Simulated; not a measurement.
AlGa3P4 (ordering on rocksalt) by several functionals

All numbers come from an electronic-structure code. The calculation is non-magnetic, and the structure need not be a phase that has been made.

The cell is an ordered 8-atom cell of AlGa3P4 on the rocksalt lattice (Pm-3m); cell and atoms were relaxed with r2SCAN. The symmetry is Pm-3m (No. 221, cubic); conventional cell a = 5.099 Å, 16.57 Å³ an atom. Al is surrounded by 6 P at 2.55 Å; P is surrounded by 6 Ga at 2.55 Å; Ga is surrounded by 6 P at 2.55 Å; P is surrounded by 2 Al at 2.55 Å and 4 Ga at 2.55 Å.

```
CELL_PARAMETERS angstrom
5.09918 0.00000 0.00000
0.00000 5.09918 0.00000
0.00000 0.00000 5.09918
ATOMIC_POSITIONS crystal
Al 0.00000 0.00000 0.00000
P 0.50000 0.50000 0.50000
Ga 0.50000 0.50000 0.00000
P 0.00000 0.00000 0.50000
Ga 0.50000 0.00000 0.50000
P 0.00000 0.50000 0.00000
Ga 0.00000 0.50000 0.50000
P 0.50000 0.00000 0.00000
```

Relaxed lattice by functional, symmetry kept:
```
functional  k mesh  a (Å)  volume (Å³/atom)
       PBE   6×6×6  5.142             16.99
    r2SCAN   4×4×4  5.099             16.57
```

On this one geometry the levels give:
```
  level  k mesh             gap (eV)  kind  edges  least direct gap (eV)
    PBE   6×6×6  none (overlap 1.45)     –      –                      –
PBE+SOC   6×6×6  none (overlap 1.42)     –      –                      –
 r2SCAN   6×6×6  none (overlap 1.44)     –      –                      –
```
All runs use a smearing of 0.02 eV.
Wave cutoffs: 420 eV, 500 eV (r2SCAN).
Points off the special ones are mesh points or PBE's searched band edges, reused at the other levels.

r2SCAN gives no gap: the lowest nominally empty band dips 1.44 eV below the top of the last filled one (its bottom at Γ–X (0.67 of the way from Γ), the top at M–Γ (0.33 of the way from M)), so the cell is a metal or semimetal at this level. PBE+SOC gives no gap: the lowest nominally empty band dips 1.42 eV below the top of the last filled one (its bottom at Γ–X (0.70 of the way from Γ), the top at M–Γ (0.33 of the way from M)), so the cell is a metal or semimetal at this level.

No level opens a gap, but no hybrid is among them, and semilocal functionals can close a real gap.

Only the levels marked +SOC include spin-orbit coupling.

Time and hardware: 5 timed runs behind this (inputs of 8 atoms) needed 4.9 to 15 s of wall time each (median 7 s), on 2 threads of AMD EPYC 7R13 (Zen 3), plus one NVIDIA H100 GPU for one of the runs. Among them: PBE band structure, 4.9 s on 2 threads; r2SCAN single point, 7 s on 2 threads; r2SCAN relaxation, 13 s on 2 threads; PBE relaxation, 15 s on 2 threads. Launch command of the longest: `dft run input.yaml --threads 2 --pin off --max-ram 20275MiB --backend cpu --events-out ev --progress --plain --runs-dir out`. The times give a sense of scale, and aren't a controlled comparison. The hosts were shared with other jobs. The program was a development build.
